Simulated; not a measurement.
**HfSeS: computed properties**

Method: DFT PBE, scalar-relativistic, plane waves, PAW.

Settings: cutoff 420 eV, Γ-centred mesh 12×12×6 on the computed 6-atom cell, Gaussian smearing of 0.10 eV; no spin polarisation.

The structure is relaxed at this level of theory with its symmetry kept, and needn't be the ground state of this composition.

```cif
data_structure
_symmetry_space_group_name_H-M 'P6_3/mmc'
_symmetry_Int_Tables_number 194
_cell_length_a 4.5847
_cell_length_b 4.5847
_cell_length_c 6.1676
_cell_angle_alpha 90.000
_cell_angle_beta 90.000
_cell_angle_gamma 120.000
_cell_volume 112.27
loop_
_atom_site_label
_atom_site_type_symbol
_atom_site_symmetry_multiplicity
_atom_site_Wyckoff_symbol
_atom_site_fract_x
_atom_site_fract_y
_atom_site_fract_z
_atom_site_occupancy
Hf1 Hf 2 a 0.00000 0.00000 0.00000 1
Se1 Se 2 d 0.33333 0.66667 0.75000 1
S1 S 2 c 0.33333 0.66667 0.25000 1
```

(1) Formation energy from the elements' standard states (uncorrected)?

(2) Kohn–Sham band gap?

(3) Density of states at the Fermi level?

(4) Orbital (Löwdin) character within 0.5 eV of the Fermi level?

(5) Bader charge by site (e)?

Spin-orbit coupling is left out, which matters for the bands of heavy elements.

Results:

(1) -0.119 eV/atom.

(2) none (metal).

(3) 3.9 states/eV per cell.

(4) Hf 5d 47 %, S 3p 20 %, Se 4p 20 %, unprojected 5 %.

(5) Hf (2 in the cell) 1.54, Se (2 in the cell) -0.66, S (2 in the cell) -0.87.

Another cell of HfSeS relaxed alike, in P6_3mc, lies 1.15 eV/atom lower, so this cell isn't the stable form at this level.

The cell was found from a structure generator's guess, not taken from experiment. Löwdin shares on free-atom orbitals overweight diffuse shells.

Wall times with 6 atoms in the input, where recorded: PBE single point, 2.4 min; PBE cell relaxation (2 runs), 2.7 to 5.6 min each. They ran on one thread of Arm Neoverse V1. Launch command: `dft run input.yaml --threads 1 --pin off --max-ram 2560MiB --backend cpu --events-out ev --progress --plain --runs-dir out`. This isn't a like-for-like benchmark. The hosts were shared with other jobs. The program was a development build.
